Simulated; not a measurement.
This Nb₂MoS₆ structure is the end of a relaxation. The cell was found from a structure generator's guess, not taken from experiment.

These are results of an electronic-structure code, DFT PBE, scalar-relativistic, plane waves, PAW, not measurements. Cutoff 420 eV, Γ-centred mesh, Gaussian smearing, no spin polarisation.

```xyz
9
Lattice="4.9545 -2.8592 0.0000 4.9545 2.8592 0.0000 -1.7188 0.0000 6.8803" Properties=species:S:1:pos:R:3 pbc="T T T"
Nb    3.3031   -1.4625    0.0002
Nb    4.8872   -1.4625    6.8802
Mo    4.9545    1.3971    0.0000
S     6.5720   -0.5288    5.3264
S    -0.1007   -0.5290    5.3265
S     3.2354   -0.4709    5.3266
S     8.2910   -0.5290    1.5538
S     1.6183   -0.5288    1.5540
S     4.9549   -0.4709    1.5537
```

Energies over the elements count from the elements' standard structures at the same level, with no fitted energy shifts.

(1) Find its symmetry and describe it.

(2) What is its formation energy per atom?

(3) Is it a metal?

Answers

(1) C2 (No. 5). Conventional cell: a = 9.909 Å, b = 5.718 Å, c = 7.092 Å, β = 104.0°. Nb has 6 S at 2.47–2.48 Å, 3 Mo at 3.30 Å and 3 Nb at 3.30 Å; Mo is surrounded by 6 S at 2.43 Å and 6 Nb at 3.30 Å; S on its first site is surrounded by 1 Mo at 2.43 Å and 2 Nb at 2.47 Å; around S on its second site lie 1 Mo at 2.43 Å and 2 Nb at 2.47–2.48 Å; 1 more site not described.

(2) −0.99 eV/atom. Whether it is stable depends on the other phases of the system, which aren't compared here.

(3) Yes, bands cross the Fermi level on the 8×8×6 mesh.

The last run used an 8×8×6 mesh (in the run's order of axes) for its 9-atom cell and Gaussian smearing of 0.10 eV. No dispersion correction is applied, so the spacing and binding between layers, chains or molecules are poorly described. The reference form of S is held partly by dispersion forces, which this level lacks. Symmetry constrained the relaxation, so the result can be a saddle point.

Wall time of the runs with 9 atoms in the input, where recorded: PBE single point, 25 s; PBE cell relaxation (3 runs), 25 s to 7.6 min each. They ran on 4 threads of Intel Xeon at 2.5 GHz (Skylake/Cascade Lake). Launch command: `dft run input.yaml --threads 4 --pin off --max-ram 8192MiB --backend cpu --events-out ev --progress --plain --runs-dir out`. The times give a sense of scale, and aren't a controlled comparison. The hosts were shared with other jobs. The program was a development build.
